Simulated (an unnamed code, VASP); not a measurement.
Fe: VASP beside the unnamed code

```
Fe
1.0
     2.23667    0.00000    0.00000
     0.00000    2.23667    0.00000
     0.00000    0.00000    2.23667
Fe
1
Direct
  0.00000 0.00000 0.00000
```

Alike in both runs: task single point; functional PBEsol; k mesh 16 × 16 × 16; occupations fermi-dirac, width 0.1 eV; no spin polarisation.

|  | VASP | unnamed code |
| --- | --- | --- |
| version | VASP 6.6.1 | unnamed code |
| potentials or method | VASP PAW PBE potentials, release 64 (Fe) | plane waves (420 eV) with PAW, scalar-relativistic |
| plane-wave cutoff (eV) | 520 | 420 |
| valence electrons in the cell | 8 | 16 |

The unnamed code gave:

- pressure (GPa): 0.0

**Question.** Which values does VASP return?

**Answer.** Pressure (GPa): -0.7.

The two sets of potentials don't hold the same shells in valence. The unnamed code warned: «pseudo_functional_mismatch».

Caveats: the PAW data sets were made with another functional, which shifts forces and pressure a little (VASP); the run has no spin polarisation. Spin polarisation is off, so any magnetic state and its effect on volume and gap are missing.

Cost of the runs:

- unnamed code: 1.3 s of wall time on 2 threads of an Intel Xeon Platinum 8175M (Skylake/Cascade Lake).

Each run was timed once on a shared host, so it is rough. A run may also have computed things that aren't shown. The unnamed code was a development build. These times show the scale of the cost.
